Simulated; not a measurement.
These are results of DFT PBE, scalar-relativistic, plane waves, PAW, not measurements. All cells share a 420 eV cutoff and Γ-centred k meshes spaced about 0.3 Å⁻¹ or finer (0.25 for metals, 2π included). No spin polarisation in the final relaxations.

Temperature and zero-point effects are left out. All come from trial cells, and lower structures may exist.

Problem. Which of these relaxed structures of Sn2GeO3 is the lowest in energy?
A.

```
CELL_PARAMETERS angstrom
4.01239 0.00000 0.00000
0.00000 10.67636 0.00000
0.00000 0.00000 4.98139
ATOMIC_POSITIONS crystal
Sn 0.00000 0.83400 0.76267
Sn 0.00000 0.16600 0.76267
Sn 0.50000 0.66600 0.23733
Sn 0.50000 0.33400 0.23733
Ge 0.00000 0.50000 0.80044
Ge 0.50000 0.00000 0.19956
O 0.00000 0.66053 0.01871
O 0.00000 0.33947 0.01871
O 0.00000 0.00000 0.02751
O 0.50000 0.83947 0.98129
O 0.50000 0.16053 0.98129
O 0.50000 0.50000 0.97249
```

B.

```
CELL_PARAMETERS angstrom
3.79257 0.00000 0.00000
0.00000 3.79257 0.00000
0.00000 0.00000 14.81708
ATOMIC_POSITIONS crystal
Sn 0.50000 0.00000 0.73441
Sn 0.00000 0.50000 0.92006
Sn 0.50000 0.00000 0.07994
Sn 0.00000 0.50000 0.26559
Ge 0.00000 0.50000 0.58759
Ge 0.50000 0.00000 0.41241
O 0.50000 0.50000 0.65443
O 0.00000 0.00000 0.65443
O 0.50000 0.50000 0.00000
O 0.00000 0.00000 0.00000
O 0.00000 0.00000 0.34557
O 0.50000 0.50000 0.34557
```

Solution. A. It has space group Pmmn (No. 59); the next, B, with space group P4/nmm (No. 129), lies 12 meV/atom higher. Counting O atoms around Ge and Sn (those within 1.25 times the shortest such distance or 1.15 times the sum of covalent radii), the lowest and the next both have Sn 4, Ge 4.

Weakly bound directions are ill-defined at this level, which has no dispersion term (Pmmn, P4/nmm), and this can change margins and order among such cells. With atoms moved at random, P4/nmm (by 9 meV/atom) fell into a lower structure. Without a clear test, and held by symmetry: Pmmn. Some candidate types were left out of the draw beforehand, so a known form may be missing.

Timing: 4 of the runs behind this (PBE cell relaxation; inputs of 12 atoms) needed 22 s to 35 min of wall time each, on one thread of Intel Xeon at 2.7 GHz. Launch command: `dft run input.yaml --threads 1 --pin off --max-ram 2560MiB --backend cpu --events-out ev --progress --plain --runs-dir out`. The hosts were shared, and the program was a development build.
